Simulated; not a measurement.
# GaFeO3: the cost of one run

Program: an electronic-structure code. Level of theory: DFT PBE, scalar-relativistic, plane waves, PAW. These are calculated values, not measurements.

1 further run of the same task is left out (it didn't finish). Runs told in other sessions of the task aren't counted.

## 1. The starting structure

It takes space group R3c (No. 161, trigonal). The conventional cell has a = 5.268 Å, b = 5.268 Å, c = 14.250 Å, α = 90.00°, β = 90.00°, γ = 120.00°. Ga (site symmetry 3) is surrounded by 6 O at 2.03 to 2.20 Å. Fe (site symmetry 3) has 6 O at 2.03 to 2.20 Å in its first shell of neighbours. O (site symmetry 1) is surrounded by 2 Fe at 2.03 to 2.20 Å and 2 Ga at 2.03 to 2.20 Å.

Structure file:

```cif
data_structure
_symmetry_space_group_name_H-M 'R3c:H'
_symmetry_Int_Tables_number 161
_cell_length_a 5.2676
_cell_length_b 5.2676
_cell_length_c 14.2495
_cell_angle_alpha 90.000
_cell_angle_beta 90.000
_cell_angle_gamma 120.000
_cell_volume 342.41
loop_
_atom_site_label
_atom_site_type_symbol
_atom_site_symmetry_multiplicity
_atom_site_Wyckoff_symbol
_atom_site_fract_x
_atom_site_fract_y
_atom_site_fract_z
_atom_site_occupancy
Ga1 Ga 6 a 0.00000 0.00000 0.14518 1
Fe1 Fe 6 a 0.33333 0.66667 0.02149 1
O1 O 18 b 0.69460 0.69460 0.25000 1
```

The start is an ordering of an alloy on its end members' structure types: elements ordered on the sites of the Fe2O3 type, Ga/Fe on Fe (R3c, No. 161).

## 2. Probe: one point on a coarse mesh

File input.yaml:

```yaml
crystal:
  lattice:
    - [2.63378637, 1.52061727, 4.74983696]
    - [-2.63378637, 1.52061727, 4.74983696]
    - [0.0, -3.04123454, 4.74983696]
  atoms:
    - { symbol: Ga, position: [0.85482281, 0.85482281, 0.85482281] }
    - { symbol: Ga, position: [0.35482281, 0.35482281, 0.35482281] }
    - { symbol: Fe, position: [0.64517719, 0.64517719, 0.64517719], spin: -4.0 }
    - { symbol: Fe, position: [0.14517719, 0.14517719, 0.14517719], spin: 4.0 }
    - { symbol: O, position: [0.44459909, 0.75, 0.05540091] }
    - { symbol: O, position: [0.05540091, 0.44459909, 0.75] }
    - { symbol: O, position: [0.25, 0.94459909, 0.55540091] }
    - { symbol: O, position: [0.94459909, 0.55540091, 0.25] }
    - { symbol: O, position: [0.55540091, 0.25, 0.94459909] }
    - { symbol: O, position: [0.75, 0.05540091, 0.44459909] }
basis:
  ecutwfc: 420
kpoints:
  mp_grid: { grid: [6, 6, 6] }
hamiltonian:
  xc: pbe
scf:
  occupations: { method: gaussian, width: 0.1 }
  lower_state_search: "off"
output:
  forces: true
  stress: true
  eigenvalues: true
  populations: true
magnetization:
  spin_polarized: true
```

The run is started by

```
$ dft run input.yaml --threads 4 --pin off --max-ram 8192MiB --backend cpu --events-out ev --progress --plain --runs-dir out
```

What time and memory should one allow on 4 threads of Intel Xeon at 2.50GHz (Skylake/Cascade Lake), shared host?

About 48 s, with a peak of 0.79 GiB.
